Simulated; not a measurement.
HfZn₂: from a trial structure to a relaxed crystal

Level of theory: DFT PBE, scalar-relativistic, plane waves, PAW. Cutoff 420 eV, Γ-centred k mesh, Gaussian smearing, no spin polarisation in the final step.

The start puts HfZn₂ on the sites of a reported Cr2B cell (I4/mcm, No. 140), with Hf in place of B, Zn in place of Cr, at a guessed volume.

```
CELL_PARAMETERS angstrom
-3.09621 3.09621 2.57729
3.09621 -3.09621 2.57729
3.09621 3.09621 -2.57729
ATOMIC_POSITIONS crystal
Hf 0.25000 0.25000 0.00000
Hf 0.75000 0.75000 0.00000
Zn 0.66700 0.16700 0.83400
Zn 0.16700 0.33300 0.50000
Zn 0.33300 0.83300 0.16600
Zn 0.83300 0.66700 0.50000
```

Cell and atoms relax at zero pressure; the relaxation can't lower the symmetry of the start. After a coarse first stage the cell is made exact in the group found at 0.06 Å.

The zero of energy is the elements' standard structures at the same level; no fitted shifts are applied.

Problem. What does it relax into?

Solution. It keeps I4/mcm (No. 140). Conventional cell: a = 6.346 Å, c = 5.958 Å. Hf has 8 Zn at 2.86 Å and 2 Hf at 2.98 Å; Zn has 1 Zn at 2.58 Å and 4 Hf at 2.86 Å.

```
Hf Zn
1.0
    -3.17286    3.17286    2.97905
     3.17286   -3.17286    2.97905
     3.17286    3.17286   -2.97905
Hf Zn
2 4
Direct
  0.25000 0.25000 0.00000
  0.75000 0.75000 0.00000
  0.64388 0.14388 0.78776
  0.14388 0.35612 0.50000
  0.35612 0.85612 0.21224
  0.85612 0.64388 0.50000
```

Problem. What are its volume, energy, density and gap?

Solution. The volume per atom is 19.99 Å³, the density is 8.56 g/cm³ and the energy over the elements is 0.28 eV/atom. The gap on the 10×10×10 mesh is 0 eV (a metal).

The final run used a 10×10×10 mesh on its 6-atom cell and 0.10 eV smearing. The k mesh leaves about 4 meV/atom of noise in metals. Spin–orbit coupling is left out. A structure relaxed within its symmetry needn't be a true minimum. The steps took of the order of 3 core-minutes in all.